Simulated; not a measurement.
RbBr (honeycomb monolayer): the band gap by level of theory

All numbers come from an electronic-structure code. (Calculated; non-magnetic; the phase may be known or hypothetical.)

Structure: RbBr (honeycomb monolayer), at its r2SCAN minimum. In-plane lattice: a = 5.692 Å, b = 5.692 Å, γ = 120.0°; thickness between the outer nuclei 0.01 Å. Around Rb lie 3 Br at 3.29 Å; around Br lie 3 Rb at 3.29 Å.

```yaml
crystal:
  lattice:
    - [5.69162, 0.00000, 0.00000]
    - [-2.84581, 4.92909, 0.00000]
    - [0.00000, 0.00000, 24.60000]
  atoms:
    - { symbol: Rb, position: [0.33333, 0.66667, 0.33350] }
    - { symbol: Br, position: [0.66667, 0.33333, 0.33317] }
```
Periodic in the plane only; c spans the vacuum.

Gaps on the r2SCAN cell, each the least over its mesh and the special points:

| level | k mesh | gap (eV) | kind | edges | least direct gap (eV) |
| --- | --- | --- | --- | --- | --- |
| LDA | 6×6×1 | 4.18 | direct | Γ | 4.18 |
| PBE | 6×6×1 | 4.21 | direct | Γ | 4.21 |
| PBE+SOC | 6×6×1 | 4.10 | indirect | K → Γ | 4.13 |
| r2SCAN | 6×6×1 | 5.02 | direct | Γ | 5.02 |
| HSE06 | 6×6×1 | 5.26 | direct | Γ | 5.26 |
| HSE06+SOC | 6×6×1 | 5.14 | indirect | K → Γ | 5.17 |
| PBE0 | 6×6×1 | 5.97 | direct | Γ | 5.97 |

PBE: smearing of 0.02 eV; the others have fixed occupations.
Wave cutoffs: 420 eV, 500 eV (r2SCAN). Set aside, since their points miss a band edge that the other levels read or their mesh is too coarse: LC-ωPBE, Hartree-Fock.

HSE06 gives a direct gap of 5.26 eV at Γ. Spin-orbit coupling changes the PBE gap by -0.11 eV, to 4.10 eV, and turns it indirect. Spin-orbit coupling changes the HSE06 gap by -0.12 eV, to 5.14 eV, and turns it indirect.

r2SCAN covers 77 % of the step from PBE to HSE06. Spin-orbit coupling moves the least or the direct gap by up to 0.12 eV, so it has to be included where a tenth of an eV counts. Direct and least gap lie within 0.04 eV at some levels, so the kind of gap isn't settled.

Only the levels marked +SOC include spin-orbit coupling.

Run times: 9 timed runs behind this (inputs of 2 atoms) took 3.4 to 36 s of wall time each (median 7.7 s), on 2 threads of AMD EPYC 7R13 (Zen 3), plus one NVIDIA H100 GPU for 6 of the runs. Of these: LDA single point, 3.4 s on 2 threads; r2SCAN relaxation, 3.7 s on one NVIDIA H100 GPU, with 2 threads; PBE band structure, 6.6 s on 2 threads; r2SCAN single point, 11 s on 2 threads; PBE0 single point, 27 s on one NVIDIA H100 GPU, with 2 threads; HSE06 single point, 28 s on one NVIDIA H100 GPU, with 2 threads. Each time covers all that its run computed. The hosts were shared with other jobs. The program was a development build.
